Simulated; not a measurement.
## In4PN3 (ordering on zincblende): the band gap by level of theory

All numbers come from a PAW code. Simulation only: non-magnetic, and no claim that this is the phase found in nature.

The cell is an ordered 8-atom cell of In4PN3 on the zincblende lattice (P-4m2); cell and atoms were relaxed with r2SCAN. Space group P-4m2 (No. 115), tetragonal; conventional cell a = 3.717 Å, c = 10.294 Å, 17.78 Å³ an atom. N has 4 In at 2.19–2.21 Å; In has 4 N at 2.19 Å; N has 4 In at 2.19 Å; In has 2 N at 2.21 Å and 2 P at 2.48 Å; P has 4 In at 2.48 Å.

```
CELL_PARAMETERS angstrom
3.71680 0.00000 0.00000
0.00000 3.71680 0.00000
0.00000 0.00000 10.29443
ATOMIC_POSITIONS crystal
N 0.00000 0.00000 0.22480
In 0.00000 0.50000 0.11203
N 0.50000 0.50000 0.00000
In 0.50000 0.00000 0.88797
N 0.00000 0.00000 0.77520
In 0.00000 0.50000 0.65965
P 0.50000 0.50000 0.50000
In 0.50000 0.00000 0.34035
```

Relaxed lattice by functional, symmetry kept:

| functional | k mesh | a (Å) | c (Å) | volume (Å³/atom) |
| --- | --- | --- | --- | --- |
| PBE | 6×6×2 | 3.745 | 10.444 | 18.31 |
| r2SCAN | 6×6×2 | 3.717 | 10.294 | 17.78 |

Band edges at fixed r2SCAN geometry:
```
  level  k mesh             gap (eV)  kind  edges  least direct gap (eV)        rough cost
    PBE   8×8×4  none (overlap 0.15)     –      –                      –   28 core-seconds
PBE+SOC   8×8×4  none (overlap 0.14)     –      –                      –  2.6 core-minutes
 r2SCAN   8×8×4  none (overlap 0.15)     –      –                      –   40 core-seconds
```
All runs use a smearing of 0.02 eV.
Wave cutoffs: 420 eV, 500 eV (r2SCAN).
Points off the special ones are mesh points or PBE's searched band edges, reused at the other levels.
Costs come from shared machines and give only the order; PBE's includes the band path. The runs had 4 threads of Intel(R) Xeon(R) 6975P-C (Granite Rapids), with other jobs on the host.

With r2SCAN the bands overlap by 0.15 eV (counted from 1, band 36 peaks at X and band 37 bottoms out at Γ–Z (0.40 of the way from Γ)): no gap. With PBE+SOC the bands overlap by 0.14 eV (counted from 1, band 72 peaks at X and band 73 bottoms out at Γ–Z (0.40 of the way from Γ)): no gap.

No level opens a gap, but no hybrid is among them, and semilocal functionals can close a real gap.

Only the levels marked +SOC include spin-orbit coupling.

Overlapping bands make a metal at that level, for which these meshes are coarse; small forces, stresses and energy differences are uncertain. A small overlap in a semilocal functional can be an artefact that a hybrid or GW lifts.
